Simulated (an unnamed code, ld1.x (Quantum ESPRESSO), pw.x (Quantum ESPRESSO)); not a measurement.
## From atom to crystal: PAW potential for technetium

```
Element                 : technetium (Tc)
Generator               : ld1.x (Quantum ESPRESSO) 7.5
Type                    : PAW
Functional              : PBEsol
Relativity              : scalar-relativistic
Frozen core             : [Ar] 3d10
Valence charge          : 15
Reference configuration : 4s2 4p6 4d5.5 5s1.5 5p0
Partial waves           : 4s (bound): rcut 1.55, rcutus 1.85 bohr; 5s (bound): rcut 1.55, rcutus 1.85 bohr; 4p (bound): rcut 1.80, rcutus 2.20 bohr; 5p (bound, empty): rcut 1.80, rcutus 2.20 bohr; 4d (bound): rcut 1.40, rcutus 1.75 bohr; 4d channel at 0.05 Ry: rcut 1.40, rcutus 1.75 bohr
Local potential         : all-electron potential smoothed inside 1.85 bohr (lloc = -1)
Core correction         : Bessel-smoothed model core inside 1.45 bohr
Augmentation charge     : PSQ, inside the norm-conserving radii
```

Crystal test: bcc Tc in pw.x 7.5, no spin, 15³ k-points, Fermi–Dirac smearing 0.01 Ry, cutoffs 70/780 Ry. The lattice is a test structure that the element need not adopt, and mesh and smearing are coarse.

pw.x input:

```
&control
  calculation='scf', prefix='x', pseudo_dir='./', outdir='./tmp', tstress=.true., disk_io='none'
/
&system
  ibrav=0, nat=1, ntyp=1, ecutwfc=70, ecutrho=780, nbnd=15,
  occupations='smearing', smearing='fd', degauss=0.01
/
&electrons
  conv_thr=1e-09, mixing_beta=0.4, electron_maxstep=70
/
ATOMIC_SPECIES
Tc 1.0 Tc.UPF
CELL_PARAMETERS angstrom
  -1.52563353 1.52563353 1.52563353
  1.52563353 -1.52563353 1.52563353
  1.52563353 1.52563353 -1.52563353
ATOMIC_POSITIONS crystal
Tc 0.0000 0.0000 0.0000
K_POINTS automatic
15 15 15 0 0 0
```

```bash
pw.x < Tc.scf.in > Tc.scf.out
```

Q: How does the run end?

A: Failed (cdiaghg: S matrix not positive definite). The atomic test gives a lowest overlap eigenvalue of -6.66 in the p channel. The ghost test of this file was not conclusive. Its overlap operator is not positive definite. The log shows:

```
Message from routine setup:
     using ibrav=0 with symmetry is DISCOURAGED, use correct ibrav instead
     lattice parameter (alat)  =       4.9936  a.u.
     unit-cell volume          =      95.8533 (a.u.)^3
     number of electrons       =        15.00
     number of Kohn-Sham states=           15
     kinetic-energy cutoff     =      70.0000  Ry
     charge density cutoff     =     780.0000  Ry
     scf convergence threshold =      1.0E-09
     Exchange-correlation= SLA  PW   PSX  PSC
     number of k points=   120  Fermi-Dirac smearing, width (Ry)=  0.0100
     Error in routine cdiaghg (26):
     S matrix not positive definite
```
